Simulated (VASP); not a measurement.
# P: A learned difference between two levels of theory, by structures for the difference

P, Cmce (no. 64), 32 atoms in the cell. PBE with D3(BJ), delta-learned machine-learned force field; PAW potentials P (PBE set).

| Structures for the difference | Force error with the learned difference (meV/Å) | Force error of the base level alone (meV/Å) | Time for a frame with the difference (s) | Time for a frame at the target level (s) |
|---|---|---|---|---|
| 8 | 14.9 | 35.4 | 9.3 | 149.7 |
| 30 | 12.5 | 35.4 | 8.6 | 144.5 |

## Input of the first row

INCAR.step1:
```
SYSTEM = P
PREC = Normal
ENCUT = 340
EDIFF = 1E-6
ISMEAR = 0
SIGMA = 0.05
ALGO = Normal
LREAL = Auto
LASPH = .True.
NELM = 80
NELMIN = 4
LWAVE = .False.
LCHARG = .False.
GGA = PE
IVDW = 12
KPAR = 2
NCORE = 2
IBRION = 11
ISIF = 2
NSW = 8
ISYM = 0
```

INCAR.step2, as INCAR.step1 but for:
```
- PREC = Normal
- ENCUT = 340
- LREAL = Auto
+ PREC = Accurate
+ ENCUT = 420
+ LREAL = .False.
```

INCAR.step3:
```
SYSTEM = P
ML_LMLFF = .True.
ML_MODE = select
ML_ICRITERIA = 0
ML_CTIFOR = 0.002
LWAVE = .False.
LCHARG = .False.
```

INCAR.step4:
```
SYSTEM = P
ML_LMLFF = .True.
ML_MODE = refit
LWAVE = .False.
LCHARG = .False.
```

INCAR.step7:
```
SYSTEM = P
PREC = Normal
ENCUT = 340
EDIFF = 1E-6
ISMEAR = 0
SIGMA = 0.05
ALGO = Normal
LREAL = Auto
LASPH = .True.
NELM = 80
NELMIN = 4
LWAVE = .False.
LCHARG = .False.
GGA = PE
IVDW = 12
KPAR = 2
NCORE = 2
IBRION = 11
ISIF = 2
NSW = 8
ISYM = 0
ML_LMLFF = .True.
ML_MODE = delta
ML_OUTPUT_MODE = 1
```

KPOINTS.step1:
```
k-points
0
Monkhorst-Pack
  2 2 1
```

KPOINTS.step2:
```
k-points
0
Monkhorst-Pack
  4 4 2
```

KPOINTS.step3:
```
k-points
0
Gamma
  1 1 1
```

POSCAR.fr.step1:
```
  0.879067792055    0.702629008201    0.051870906092
  0.905477109184    0.704461587129    0.297467508962
  0.403249861178    0.202453159209    0.181656740038
  0.882512851915    0.671257841672    0.558096214679
  0.402215304717    0.195483446820    0.425614481621
  0.893941568005    0.680153001365    0.802755602857
  0.387483844424    0.201688916919    0.677518872347
  0.388803790201    0.202183440740    0.925193481148
  0.601124896943    0.808966899574    0.071806686378
  0.610181140169    0.796157242805    0.322802980970
  0.092031278969    0.303630544097    0.204309710966
  0.596714956337    0.799564246991    0.570816503895
  0.095969381622    0.300138657788    0.455901964071
  0.613767211389    0.797824404197    0.825618343571
  0.095272623078    0.290130590777    0.692630852013
  0.101822518963    0.298562562661    0.948874561954
  0.940254256172    0.148793079348    0.113908761654
  0.934381947049    0.128942275766    0.373206611264
  0.443940524316    0.661487087565    0.232658374910
  0.936343127660    0.112718361400    0.625473597533
  0.440213708038    0.635893441259    0.487410051661
  0.956218328478    0.133109848430    0.863344085955
  0.437108447181    0.654828600972    0.739413980267
  0.442823603655    0.645757218631    0.991353466334
  0.541856578618    0.365316638063    0.015357994896
  0.558393257658    0.366300200809    0.262934151773
  0.048056405809    0.870237884262    0.137492762383
  0.557949413001    0.358571385361    0.512604033407
  0.048477746456    0.855830087441    0.381572377667
  0.552975280547    0.374154169003    0.758295929344
  0.040123578659    0.832984560750    0.640198924589
  0.057291584846    0.857176095180    0.887204683873

  0.871435684523    0.696569323397    0.075421179378
  0.866617989939    0.713443855780    0.321275223486
  0.368839138092    0.201220418484    0.200167963272
  0.885114400555    0.695006083611    0.570902219042
  0.374144514007    0.183724894514    0.455974451957
  0.902253544763    0.673859983714    0.825229417836
  0.381616284642    0.217793894974    0.697714996946
  0.376723929218    0.203829278397    0.944396331248
  0.597990366111    0.792892069505    0.098990879867
  0.590062591112    0.807721709934    0.348711184861
  0.093480091089    0.305230021208    0.217308664934
  0.615308920533    0.809752187247    0.591744997805
  0.097950862102    0.301100956996    0.473296953939
  0.632672846909    0.803845455856    0.844862669654
  0.092104020313    0.311475693919    0.717980821882
  0.088656199974    0.303677358705    0.970091611022
  0.928213842528    0.137901465106    0.131963160036
  0.940554131882    0.134321598373    0.387331701729
  0.443882804969    0.629630636615    0.259203375927
  0.935225029672    0.129553020280    0.637839354133
  0.441937245278    0.638326567196    0.513332835934
  0.937416012332    0.122495080265    0.884113729131
  0.449451255658    0.658653167206    0.757312744814
  0.450941290288    0.636157413777    0.003753719910
  0.546145024791    0.358634010885    0.035274254786
  0.547122740780    0.346298185302    0.288116284771
  0.034992405426    0.863483224743    0.155773153544
  0.554849444117    0.358251659187    0.530569660837
  0.040270442592    0.857877223007    0.402051524815
  0.544524629367    0.373262330755    0.779988762468
  0.052676998322    0.846571459415    0.659196606270
  0.057997226701    0.844773819216    0.906466558936

  0.911983492375    0.690763723794    0.062852387236
  0.902694406737    0.685752407209    0.314533753995
  0.393109505446    0.185421932030    0.195808863281
  0.897112780573    0.708297852293    0.560160841197
  0.367959578198    0.198549750818    0.443951920289
  0.909319315996    0.703146995228    0.811320558248
  0.391447323689    0.196414732872    0.692153373920
  0.412884008843    0.193542666839    0.928166927239
  0.636514603656    0.786494635737    0.083648506407
  0.622242413678    0.805117293300    0.338537141072
  0.120925164634    0.284284222844    0.205808249970
  0.615086125206    0.814616734387    0.576222106319
  0.104131303275    0.333688485783    0.453802768194
  0.640762785065    0.796558804660    0.838244423381
  0.105988145247    0.305410179996    0.712384499330
  0.118515801016    0.283428660173    0.960930792976
  0.957659226840    0.127499429782    0.125287645228
  0.937260417386    0.150500832055    0.368280318119
  0.466521280940    0.628932480662    0.246387263811
  0.941257582836    0.159051008989    0.626951272356
  0.442389880115    0.637736338200    0.497190028144
  0.955475131940    0.125344079904    0.877720482432
  0.480379696566    0.665330221457    0.745687838931
  0.463231031442    0.638596449640    0.004179679659
  0.546524336204    0.345222713065    0.028310554401
  0.559769739519    0.337947511110    0.282988619068
  0.069089620798    0.844080594567    0.153215725636
  0.547012676789    0.354715925039    0.523472327765
  0.076432670392    0.885107887926    0.386956875434
  0.566785792070    0.373647061865    0.766469199357
  0.048048614448    0.884950007288    0.641919159893
  0.077105759492    0.856483516167    0.891359365131

  0.859709711061    0.704013808930    0.058285291031
  0.851168648913    0.716670042609    0.309834358430
  0.348582841337    0.191338171527    0.184842683040
  0.866642788114    0.688383913527    0.566245292911
  0.340002890045    0.200737717561    0.430299127741
  0.836596211029    0.706594116238    0.814108554571
  0.317979233049    0.207407258127    0.694025450825
  0.334161442502    0.208765228915    0.943553490743
  0.583126805269    0.820312601817    0.075823882364
  0.563857979190    0.819910197183    0.334923804928
  0.063216489413    0.283896478468    0.208198723702
  0.586229352708    0.789495705298    0.574631507076
  0.072020572774    0.302287065278    0.459741702224
  0.554158530189    0.820702969329    0.830758867885
  0.038350533145    0.330486919631    0.708071276902
  0.046903820158    0.304984426803    0.958097661993
  0.904463086160    0.139189364440    0.123374813593
 [... further structures ...]
```

POSCAR.fr.step2:
```
  0.879067792055    0.702629008201    0.051870906092
  0.905477109184    0.704461587129    0.297467508962
  0.403249861178    0.202453159209    0.181656740038
  0.882512851915    0.671257841672    0.558096214679
  0.402215304717    0.195483446820    0.425614481621
  0.893941568005    0.680153001365    0.802755602857
  0.387483844424    0.201688916919    0.677518872347
  0.388803790201    0.202183440740    0.925193481148
  0.601124896943    0.808966899574    0.071806686378
  0.610181140169    0.796157242805    0.322802980970
  0.092031278969    0.303630544097    0.204309710966
  0.596714956337    0.799564246991    0.570816503895
  0.095969381622    0.300138657788    0.455901964071
  0.613767211389    0.797824404197    0.825618343571
  0.095272623078    0.290130590777    0.692630852013
  0.101822518963    0.298562562661    0.948874561954
  0.940254256172    0.148793079348    0.113908761654
  0.934381947049    0.128942275766    0.373206611264
  0.443940524316    0.661487087565    0.232658374910
  0.936343127660    0.112718361400    0.625473597533
  0.440213708038    0.635893441259    0.487410051661
  0.956218328478    0.133109848430    0.863344085955
  0.437108447181    0.654828600972    0.739413980267
  0.442823603655    0.645757218631    0.991353466334
  0.541856578618    0.365316638063    0.015357994896
  0.558393257658    0.366300200809    0.262934151773
  0.048056405809    0.870237884262    0.137492762383
  0.557949413001    0.358571385361    0.512604033407
  0.048477746456    0.855830087441    0.381572377667
  0.552975280547    0.374154169003    0.758295929344
  0.040123578659    0.832984560750    0.640198924589
  0.057291584846    0.857176095180    0.887204683873

  0.871435684523    0.696569323397    0.075421179378
  0.866617989939    0.713443855780    0.321275223486
  0.368839138092    0.201220418484    0.200167963272
  0.885114400555    0.695006083611    0.570902219042
  0.374144514007    0.183724894514    0.455974451957
  0.902253544763    0.673859983714    0.825229417836
  0.381616284642    0.217793894974    0.697714996946
  0.376723929218    0.203829278397    0.944396331248
  0.597990366111    0.792892069505    0.098990879867
  0.590062591112    0.807721709934    0.348711184861
  0.093480091089    0.305230021208    0.217308664934
  0.615308920533    0.809752187247    0.591744997805
  0.097950862102    0.301100956996    0.473296953939
  0.632672846909    0.803845455856    0.844862669654
  0.092104020313    0.311475693919    0.717980821882
  0.088656199974    0.303677358705    0.970091611022
  0.928213842528    0.137901465106    0.131963160036
  0.940554131882    0.134321598373    0.387331701729
  0.443882804969    0.629630636615    0.259203375927
  0.935225029672    0.129553020280    0.637839354133
  0.441937245278    0.638326567196    0.513332835934
  0.937416012332    0.122495080265    0.884113729131
  0.449451255658    0.658653167206    0.757312744814
  0.450941290288    0.636157413777    0.003753719910
  0.546145024791    0.358634010885    0.035274254786
  0.547122740780    0.346298185302    0.288116284771
  0.034992405426    0.863483224743    0.155773153544
  0.554849444117    0.358251659187    0.530569660837
  0.040270442592    0.857877223007    0.402051524815
  0.544524629367    0.373262330755    0.779988762468
  0.052676998322    0.846571459415    0.659196606270
  0.057997226701    0.844773819216    0.906466558936

  0.911983492375    0.690763723794    0.062852387236
  0.902694406737    0.685752407209    0.314533753995
  0.393109505446    0.185421932030    0.195808863281
  0.897112780573    0.708297852293    0.560160841197
  0.367959578198    0.198549750818    0.443951920289
  0.909319315996    0.703146995228    0.811320558248
  0.391447323689    0.196414732872    0.692153373920
  0.412884008843    0.193542666839    0.928166927239
  0.636514603656    0.786494635737    0.083648506407
  0.622242413678    0.805117293300    0.338537141072
  0.120925164634    0.284284222844    0.205808249970
  0.615086125206    0.814616734387    0.576222106319
  0.104131303275    0.333688485783    0.453802768194
  0.640762785065    0.796558804660    0.838244423381
  0.105988145247    0.305410179996    0.712384499330
  0.118515801016    0.283428660173    0.960930792976
  0.957659226840    0.127499429782    0.125287645228
  0.937260417386    0.150500832055    0.368280318119
  0.466521280940    0.628932480662    0.246387263811
  0.941257582836    0.159051008989    0.626951272356
  0.442389880115    0.637736338200    0.497190028144
  0.955475131940    0.125344079904    0.877720482432
  0.480379696566    0.665330221457    0.745687838931
  0.463231031442    0.638596449640    0.004179679659
  0.546524336204    0.345222713065    0.028310554401
  0.559769739519    0.337947511110    0.282988619068
  0.069089620798    0.844080594567    0.153215725636
  0.547012676789    0.354715925039    0.523472327765
  0.076432670392    0.885107887926    0.386956875434
  0.566785792070    0.373647061865    0.766469199357
  0.048048614448    0.884950007288    0.641919159893
  0.077105759492    0.856483516167    0.891359365131

  0.859709711061    0.704013808930    0.058285291031
  0.851168648913    0.716670042609    0.309834358430
  0.348582841337    0.191338171527    0.184842683040
  0.866642788114    0.688383913527    0.566245292911
  0.340002890045    0.200737717561    0.430299127741
  0.836596211029    0.706594116238    0.814108554571
  0.317979233049    0.207407258127    0.694025450825
  0.334161442502    0.208765228915    0.943553490743
  0.583126805269    0.820312601817    0.075823882364
  0.563857979190    0.819910197183    0.334923804928
  0.063216489413    0.283896478468    0.208198723702
  0.586229352708    0.789495705298    0.574631507076
  0.072020572774    0.302287065278    0.459741702224
  0.554158530189    0.820702969329    0.830758867885
  0.038350533145    0.330486919631    0.708071276902
  0.046903820158    0.304984426803    0.958097661993
  0.904463086160    0.139189364440    0.123374813593
 [... further structures ...]
```

6 further input files aren't shown.

Commands (each step's output is kept before the next begins):
```
cat potpaw_PBE.64/P/POTCAR > POTCAR
# POSCAR.fr: 7 further structures after the one in POSCAR, taken evenly from ML_AB
cp INCAR.step1 INCAR
cp KPOINTS.step1 KPOINTS
cp POSCAR.step1 POSCAR
mpirun -np 4 vasp_std < POSCAR.fr > vasp.out
# POSCAR.fr: 7 further structures after the one in POSCAR, taken evenly from ML_AB
cp INCAR.step2 INCAR
cp KPOINTS.step2 KPOINTS
mpirun -np 4 vasp_std < POSCAR.fr > vasp.out
# ML_AB written from the two interactive runs: energies, forces and stresses of the target level less those of the base level
cp INCAR.step3 INCAR
cp KPOINTS.step3 KPOINTS
cp POSCAR.step3 POSCAR
mpirun -np 4 vasp_gam > vasp.out
cp ML_ABN ML_AB
cp INCAR.step4 INCAR
mpirun -np 4 vasp_gam > vasp.out
# POSCAR.test: 7 further structures after the one in POSCAR, taken evenly from XDATCAR of a force-field run
cp INCAR.step1 INCAR
cp KPOINTS.step1 KPOINTS
cp POSCAR.step5 POSCAR
mpirun -np 4 vasp_std < POSCAR.test > vasp.out
# POSCAR.test: 7 further structures after the one in POSCAR, taken evenly from XDATCAR of a force-field run
cp INCAR.step2 INCAR
cp KPOINTS.step2 KPOINTS
mpirun -np 4 vasp_std < POSCAR.test > vasp.out
cp ML_FFN ML_FF
# POSCAR.test: 7 further structures after the one in POSCAR, taken evenly from XDATCAR of a force-field run
cp INCAR.step7 INCAR
cp KPOINTS.step1 KPOINTS
mpirun -np 4 vasp_std < POSCAR.test > vasp.out
```

Changes of the last row against the first:
```
(steps 1 and 2)
- NSW = 8
+ NSW = 30
```

VASP 6.6.1 took 2611 s on 4 cores (AMD EPYC 9R45 (Zen 5)), a shared host.
